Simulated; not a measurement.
All numbers below come from DFT PBE, scalar-relativistic, plane waves, PAW. All cells share a 420 eV cutoff and Γ-centred k meshes spaced at most about 0.3 Å⁻¹ (about 0.25 or finer for metals, 2π included). No spin polarisation.

These are static total energies at zero pressure.

Compare these two cells of Sn₂H₃Br, each relaxed at this level.

1.

```cif
data_structure
_symmetry_space_group_name_H-M 'Pmm2'
_symmetry_Int_Tables_number 25
_cell_length_a 3.5048
_cell_length_b 4.0226
_cell_length_c 11.0460
_cell_angle_alpha 90.000
_cell_angle_beta 90.000
_cell_angle_gamma 90.000
_cell_volume 155.73
loop_
_atom_site_label
_atom_site_type_symbol
_atom_site_symmetry_multiplicity
_atom_site_Wyckoff_symbol
_atom_site_fract_x
_atom_site_fract_y
_atom_site_fract_z
_atom_site_occupancy
Sn1 Sn 1 c 0.50000 0.00000 0.23853 1
Sn2 Sn 1 a 0.00000 0.00000 0.47863 1
H1 H 1 b 0.00000 0.50000 0.96629 1
H2 H 1 b 0.00000 0.50000 0.89828 1
H3 H 1 d 0.50000 0.50000 0.30227 1
Br1 Br 1 d 0.50000 0.50000 0.61602 1
```

2.

```cif
data_structure
_symmetry_space_group_name_H-M 'P-3m1'
_symmetry_Int_Tables_number 164
_cell_length_a 5.2622
_cell_length_b 5.2622
_cell_length_c 5.4000
_cell_angle_alpha 90.000
_cell_angle_beta 90.000
_cell_angle_gamma 120.000
_cell_volume 129.50
loop_
_atom_site_label
_atom_site_type_symbol
_atom_site_symmetry_multiplicity
_atom_site_Wyckoff_symbol
_atom_site_fract_x
_atom_site_fract_y
_atom_site_fract_z
_atom_site_occupancy
Sn1 Sn 2 d 0.66667 0.33333 0.76889 1
H1 H 3 e 0.50000 0.00000 0.00000 1
Br1 Br 1 b 0.00000 0.00000 0.50000 1
```

Problem. Which would you expect to be lower, and how large is the difference?

Solution. Cell 2 is lower, by 86 meV/atom. Cell 1 has space group Pmm2 (No. 25), 26.0 Å³/atom and no gap on its mesh; cell 2 has space group P-3m1 (No. 164), 21.6 Å³/atom and a gap of 0.84 eV. Counting Br or H atoms around Sn (for each partner element, those within 1.25 times its shortest distance or 1.15 times the sum of covalent radii, where it is the nearest in units of that sum or under 1.3; a slash parts the counts of unlike sites), cell 1 has Sn 2/4 and cell 2 has Sn 3. Cell 1 holds H–H pairs as short as in free H₂ molecules (shortest 0.75 Å); in cell 2 the shortest H–H distance is 2.63 Å. In cell 1, Sn on its first site is surrounded by 2 H at 2.13 Å and 2 Sn at 3.18 Å; H on its first site has 1 H at 0.75 Å; around Br lie 4 Sn at 3.07 Å, 3 H at 3.47–3.58 Å and 2 Br at 3.50 Å; 3 more sites not described. In cell 2, Sn has 3 H at 1.97 Å and 3 Br at 3.37 Å; H has 2 Sn at 1.97 Å, 4 H at 2.63 Å and 4 Br at 3.77 Å; around Br lie 6 Sn at 3.37 Å and 12 H at 3.77 Å. Both come from invented guesses. The lowest form computed isn't among them: it has space group P3m1 (No. 156), 31.5 Å³/atom and lies 91 meV/atom below the best shown.

No dispersion correction is applied, so the spacing and binding between layers, chains or molecules are poorly described (Pmm2, P-3m1), and this can change margins and order among such cells. Kohn–Sham gaps at this level usually fall short of measured ones. With hydrogen, zero-point motion can shift such differences by 10 meV/atom or more. Cells relaxed within their symmetry can be saddle points. Some types were kept out of the candidates beforehand, so the set may lack a known form.
